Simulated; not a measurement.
All numbers below come from an electronic-structure code, DFT PBE, scalar-relativistic, plane waves, PAW. All cells share a 420 eV cutoff and Γ-centred k meshes spaced at most about 0.3 Å⁻¹ (about 0.25 or finer for metals, 2π included). No spin polarisation.

Temperature and zero-point effects are left out.

Two forms of Ti3SiN4 were relaxed alike.

A.

```cif
data_structure
_symmetry_space_group_name_H-M 'Pm-3m'
_symmetry_Int_Tables_number 221
_cell_length_a 4.2472
_cell_length_b 4.2472
_cell_length_c 4.2472
_cell_angle_alpha 90.000
_cell_angle_beta 90.000
_cell_angle_gamma 90.000
_cell_volume 76.61
loop_
_atom_site_label
_atom_site_type_symbol
_atom_site_symmetry_multiplicity
_atom_site_Wyckoff_symbol
_atom_site_fract_x
_atom_site_fract_y
_atom_site_fract_z
_atom_site_occupancy
Ti1 Ti 3 c 0.50000 0.00000 0.50000 1
Si1 Si 1 a 0.00000 0.00000 0.00000 1
N1 N 3 d 0.00000 0.50000 0.00000 1
N2 N 1 b 0.50000 0.50000 0.50000 1
```

B.

```cif
data_structure
_symmetry_space_group_name_H-M 'P4/mmm'
_symmetry_Int_Tables_number 123
_cell_length_a 2.9735
_cell_length_b 2.9735
_cell_length_c 8.4009
_cell_angle_alpha 90.000
_cell_angle_beta 90.000
_cell_angle_gamma 90.000
_cell_volume 74.28
loop_
_atom_site_label
_atom_site_type_symbol
_atom_site_symmetry_multiplicity
_atom_site_Wyckoff_symbol
_atom_site_fract_x
_atom_site_fract_y
_atom_site_fract_z
_atom_site_occupancy
Ti1 Ti 2 g 0.00000 0.00000 0.73858 1
Ti2 Ti 1 d 0.50000 0.50000 0.50000 1
Si1 Si 1 c 0.50000 0.50000 0.00000 1
N1 N 1 b 0.00000 0.00000 0.50000 1
N2 N 2 h 0.50000 0.50000 0.22301 1
N3 N 1 a 0.00000 0.00000 0.00000 1
```

Question: Which arrangement of the elements on these sites is preferred, and by what margin?

Answer: B is lower, by 116 meV/atom. The two share one framework of sites and differ in which element sits where. A has Ti and Si ordered on rock salt sites, space group Pm-3m (No. 221), 9.6 Å³/atom and no gap on its mesh; B has Ti and Si ordered on rock salt sites, space group P4/mmm (No. 123), 9.3 Å³/atom and no gap. Counting N atoms around Si and Ti (those within 1.25 times the shortest such distance or 1.15 times the sum of covalent radii; a plus sign parts nearer from farther groups; a slash parts the counts of unlike sites), A has Ti 6, Si 6 and B has Ti 4+2/6, Si 2+4. The denser one is the lower, and pressure would at first widen the difference. In A, Ti is surrounded by 6 N at 2.12 Å; Si has 6 N at 2.12 Å; around N on a site of symmetry 4/mmm lie 2 Si at 2.12 Å and 4 Ti at 2.12 Å; 1 more site not described. In B, Ti on a site of symmetry 4mm is surrounded by 1 N at 2.00 Å, 5 N at 2.13–2.20 Å and 8 Ti at 2.90–2.97 Å; Si has 2 N at 1.87 Å and 4 N at 2.10 Å; N on a site of symmetry 4/mmm has 6 Ti at 2.00–2.10 Å; 3 more sites not described. Both come from invented guesses. Shaken at random and relaxed again, B falls into a cell with Ti and Si ordered on rock salt sites, space group Pmm2 (No. 25), 31 meV/atom lower and the lowest form computed, so it is a saddle point or a shallow minimum.

Cells without such a test can be saddle points.
